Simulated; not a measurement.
## Kick test of a cell of ScI3

The structure comes from a generated guess, relaxed at this level; another structure or a mixture of phases may lie lower.

The calculation used DFT PBE, scalar-relativistic, plane waves, PAW. Settings: cutoff 420 eV, Γ-centred mesh 6×6×6 on the computed 4-atom cell, Gaussian smearing of 0.02 eV; no spin polarisation.

The cell below (4 atoms, space group Pm-3m (No. 221)) is relaxed within its symmetry.

```cif
data_structure
_symmetry_space_group_name_H-M 'P 1'
_symmetry_Int_Tables_number 1
_cell_length_a 5.7683
_cell_length_b 5.7683
_cell_length_c 5.7660
_cell_angle_alpha 90.000
_cell_angle_beta 90.000
_cell_angle_gamma 90.000
_cell_volume 191.85
loop_
_atom_site_label
_atom_site_type_symbol
_atom_site_fract_x
_atom_site_fract_y
_atom_site_fract_z
_atom_site_occupancy
Sc1 Sc 0.00000 0.00000 0.00000 1
I1 I 0.50000 0.00000 0.00000 1
I2 I 0.00000 0.50000 0.00000 1
I3 I 0.00000 0.00000 0.50000 1
```

For the test a repeat of it with 8 atoms (edges 5.77, 5.77, 11.54 Å) was strained at random (σ = 1.5 % a component), the atoms were moved at random (σ = 0.15 Å), and all was relaxed again on a coarse 2×2×1 mesh (in the run’s order of axes) with 0.10 eV smearing, with no symmetry imposed.

These runs have no spin–orbit coupling, which can matter for I.

Task: What happens?

Result: It doesn't return. The energy falls by 76 meV/atom on that mesh, the volume changes by 10.5 %, and the end has space group P4mm (No. 99) at a loose tolerance. Relaxed again on a 6×6×4 mesh with 0.02 eV smearing, the new structure lies 9 meV/atom below the first (mesh in the axes of the run's cell; the cell below is made exact in the group named). Space group P4mm (No. 99), tetragonal, a = 5.531 Å, c = 7.379 Å. Sc is surrounded by 1 I at 2.63 Å and 4 I at 2.90 Å; I on a site of symmetry 2mm is surrounded by 2 Sc at 2.90 Å; I on a site of symmetry 4mm has 1 Sc at 2.63 Å.

```
Sc I
1.0
     5.53069    0.00000    0.00000
     0.00000    5.53069    0.00000
     0.00000    0.00000    7.37861
Sc I
1 3
Direct
  0.50000 0.50000 0.90527
  0.50000 0.00000 0.02312
  0.50000 0.50000 0.54860
  0.00000 0.50000 0.02312
```

Wall time of the runs, where recorded: PBE single point (8 atoms), 5.9 s; PBE cell relaxation (3 runs, 4 to 8 atoms), 50 to 91 s each. They ran on one thread of Arm Neoverse V2. Launch command: `dft run input.yaml --threads 1 --pin off --max-ram 2048MiB --backend cpu --events-out ev --progress --plain --runs-dir out`. This isn't a like-for-like benchmark. The hosts were shared, and the program was a development build.
